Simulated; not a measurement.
**Structure optimisation: calcium, A15**

These are results of DFT, revPBE, plane waves (420 eV) with PAW, scalar-relativistic, not measurements. (PAW data from PBE, frozen cores regenerated.)

k-point mesh 4×4×4, Fermi-Dirac smearing 0.1 eV, no spin polarisation. Cell and atoms relax.

Starting structure:

```yaml
crystal:
  lattice:
    - [7.04094, 0.00000, 0.00000]
    - [0.00000, 7.04094, 0.00000]
    - [0.00000, 0.00000, 7.04094]
  atoms:
    - { symbol: Ca, position: [0.00000, 0.00000, 0.00000] }
    - { symbol: Ca, position: [0.50000, 0.50000, 0.50000] }
    - { symbol: Ca, position: [0.25000, 0.00000, 0.50000] }
    - { symbol: Ca, position: [0.75000, 0.00000, 0.50000] }
    - { symbol: Ca, position: [0.50000, 0.25000, 0.00000] }
    - { symbol: Ca, position: [0.50000, 0.75000, 0.00000] }
    - { symbol: Ca, position: [0.00000, 0.50000, 0.25000] }
    - { symbol: Ca, position: [0.00000, 0.50000, 0.75000] }
```

Task: What cell does the relaxation end in?

Result: Pm-3n with a = 7.079 Å; 44.35 Å³ per atom against 43.63 at the start (1.6 %).

Task: How much energy does the relaxation gain?

Result: 0.6 meV per atom.

The revPBE relaxation behind this (8 atoms in its input) took 9.1 s on 4 threads of Arm Neoverse V2, with a peak memory of 0.76 GiB. Launch command: `dft run input.yaml --threads 4 --pin off --max-ram 8192MiB --backend cpu --events-out ev --progress --plain --runs-dir out`. The host was shared, so the time is rough. The program was a development build.
